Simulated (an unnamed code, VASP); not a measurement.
## SnS2 in VASP and in the unnamed code

File INCAR:

```
SYSTEM = SnS2
  ALGO = Normal
  EDIFF = 1E-6
  EDIFFG = -0.005
  ENCUT = 600
  GGA = PE
  IBRION = 2
  ISIF = 3
  ISMEAR = -1
  LASPH = .True.
  LCHARG = .False.
  LREAL = .False.
  LWAVE = .False.
  NELM = 100
  NSW = 100
  PREC = Accurate
  SIGMA = 0.05
```

The input KPOINTS:

```
k-points
0
Gamma
  10 10 10
  0 0 0
```

The input POSCAR:

```
SnS2
1.0
    0.0000000000      2.8665176312      2.8665176312
    2.8665176312      0.0000000000      2.8665176312
    2.8665176312      2.8665176312      0.0000000000
Sn S
1 2
Direct
    0.0000000000      0.0000000000      0.0000000000
    0.2500000000      0.2500000000      0.2500000000
    0.7500000000      0.7500000000      0.7500000000
```

Input for the unnamed code:

```yaml
crystal:
  lattice:
    - [0.0, 2.8665176312, 2.8665176312]
    - [2.8665176312, 0.0, 2.8665176312]
    - [2.8665176312, 2.8665176312, 0.0]
  atoms:
    - { symbol: Sn, position: [0.0, 0.0, 0.0] }
    - { symbol: S, position: [0.25, 0.25, 0.25] }
    - { symbol: S, position: [0.75, 0.75, 0.75] }
kpoints:
  mp_grid: { grid: [10, 10, 10] }
scf:
  occupations: { method: fermi_dirac, width: 0.05 }
hamiltonian:
  xc: pbe
  pseudopotentials: { kind: paw }
output:
  forces: true
  stress: true
  write_density: true
  write_potential: true
  elf: true
  volumetric_format: npy
relax:
  f_tol: 0.005
  max_steps: 80
  cell: {}
```

Alike in both runs: task relaxation of cell and atoms; functional PBE; k mesh 10 × 10 × 10; occupations fermi-dirac, width 0.05 eV; no spin polarisation.

|  | VASP | unnamed code |
| --- | --- | --- |
| version | VASP 6.6.1 | unnamed code |
| potentials or method | VASP PAW PBE potentials, release 64 (Sn_d, S) | PAW with the unnamed code's default frozen-core files, scalar-relativistic |
| plane-wave cutoff (eV) | 600 | 420 |
| valence electrons in the cell | 26 | 26 |

VASP gave:

```
relaxed volume (Å³/atom)                                     : 22.83
relaxed cell length with the largest relative difference (Å) : 4.592
energy change over the relaxation (meV/atom)                 : -845
```

Task: Which values does the unnamed code return?

Result: Relaxed volume (Å³/atom): 22.85; relaxed cell length with the largest relative difference (Å): 4.594; energy change over the relaxation (meV/atom): -849.

Caveats: the volume moved by over 15 %.

How long it took:

|  | VASP | unnamed code |
| --- | --- | --- |
| wall time | not given | 20 s |
| run on | 1 core | 1 thread |
| processor | Intel Xeon Platinum 8488C (Sapphire Rapids) | not recorded |
| launch command | `mpirun -np 1 vasp_std > vasp.out` | `dft run input.yaml --threads 1 --pin off --max-ram 3072MiB --backend cpu --events-out ev --progress --plain --runs-dir out` |

Each time is that of a single run on a host shared with other jobs, which can slow it. The unnamed code's time covers its whole relaxation, of 9 steps. The unnamed code was a development build.
